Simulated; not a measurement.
# Structure search for Sc3B2N

The calculation used DFT PBE, scalar-relativistic, plane waves, PAW. Settings: cutoff 420 eV, Γ-centred meshes spaced at most about 0.3 Å⁻¹, and about 0.25 Å⁻¹ or finer for metals (2π included), Gaussian smearing. Spin is collinear in cells that carry moments; the others ran without spin or lost their moments.

The zero of energy is the elements' standard structures at the same level (N₂ as a molecule); no fitted shifts are applied.

All energies are static (0 K, no zero-point motion). Only the structures computed here compete, so a lower one can exist. Another magnetic order may lie lower.

Invented guesses were relaxed alike, and ends that match in structure, energy and magnetic state were merged. ΔE counts from the first row. Coordination counts B or Sc atoms around N (for each partner element, those within 1.25 times its shortest distance or 1.15 times the sum of covalent radii, where it is the nearest in units of that sum or under 1.3; a plus sign parts groups by distance over the sum of covalent radii; the shortest distance is added where it exceeds 1.18 times the sum of covalent radii). The ends were matched against large subsets of the Crystallography Open Database and the Materials Project, so a missing match doesn't prove that a structure is unreported.

```
#            reached from  type and space group  atoms  Å³/atom     coordination  ΔE (meV/atom)  gap on mesh (eV)           moments  in databases
1    Dy2CuAg3 type (P4mm)         P4mm (No. 99)      6     13.9              N 6              0              0.00              none      no match
2   CsLi2F3 type (I4/mmm)      I4/mmm (No. 139)      6     15.9              N 2            588              0.00              none      no match
3             random cell       P-6m2 (No. 187)      6     17.1              N 2            882              0.00              none      no match
4             random cell      I4/mmm (No. 139)      6     16.8            N 2+4           1066              0.00              none      no match
5             random cell      P6/mmm (No. 191)      6     29.6              N 2           1338              0.00              none      no match
6  CeGa3Pd2 type (P6/mmm)      P6/mmm (No. 191)      6     17.9  N 12 from 3.5 Å           1424              0.00  parallel, 1.7 μB      no match
```

The lowest: Space group P4mm (No. 99), tetragonal, a = 3.297 Å, c = 7.679 Å. Sc on its first site is surrounded by 1 B at 2.28 Å, 4 B at 2.77 Å and 1 Sc at 2.91 Å; around Sc on its second site lie 4 N at 2.33 Å, 1 B at 2.49 Å, 4 B at 2.73 Å and 1 Sc at 2.91 Å; Sc on its third site has 1 N at 2.20 Å and 4 B at 2.35 Å; around B on its first site lie 5 Sc at 2.28–2.35 Å and 1 Sc at 2.49 Å; N is surrounded by 1 B at 1.44 Å, 1 Sc at 2.20 Å and 4 Sc at 2.33 Å; 1 more site not described. Its energy over the elements is −0.60 eV/atom. A negative formation energy is needed for stability but isn't enough: competing phases decide. An observed structure of this formula, if there is one, may be missing.

```
CELL_PARAMETERS angstrom
3.29717 0.00000 0.00000
0.00000 3.29717 0.00000
0.00000 0.00000 7.67913
ATOMIC_POSITIONS crystal
Sc 0.00000 0.00000 0.63744
Sc 0.00000 0.00000 0.25866
Sc 0.50000 0.50000 0.96988
B 0.00000 0.00000 0.93464
B 0.50000 0.50000 0.44346
N 0.50000 0.50000 0.25591
```

The second: Space group I4/mmm (No. 139), tetragonal, a = 5.053 Å, c = 7.468 Å. Sc on a site of symmetry -4m2 has 4 B at 2.57 Å; Sc on a site of symmetry 4/mmm has 2 B at 2.35 Å; B has 1 N at 1.38 Å, 1 Sc at 2.35 Å and 4 Sc at 2.57 Å; N is surrounded by 2 B at 1.38 Å. Counting B or Sc atoms around N, the first has N 6 and the second has N 2. Cells relaxed within their symmetry can be saddle points.

```yaml
crystal:
  lattice:
    - [-2.52638, 2.52638, 3.73425]
    - [2.52638, -2.52638, 3.73425]
    - [2.52638, 2.52638, -3.73425]
  atoms:
    - { symbol: Sc, position: [0.75000, 0.25000, 0.50000] }
    - { symbol: Sc, position: [0.50000, 0.50000, 0.00000] }
    - { symbol: Sc, position: [0.25000, 0.75000, 0.50000] }
    - { symbol: B, position: [0.81459, 0.81459, 0.00000] }
    - { symbol: B, position: [0.18541, 0.18541, 0.00000] }
    - { symbol: N, position: [0.00000, 0.00000, 0.00000] }
```

Some structure types and database cells were kept out of the candidates from the start, so a known form may be missing.
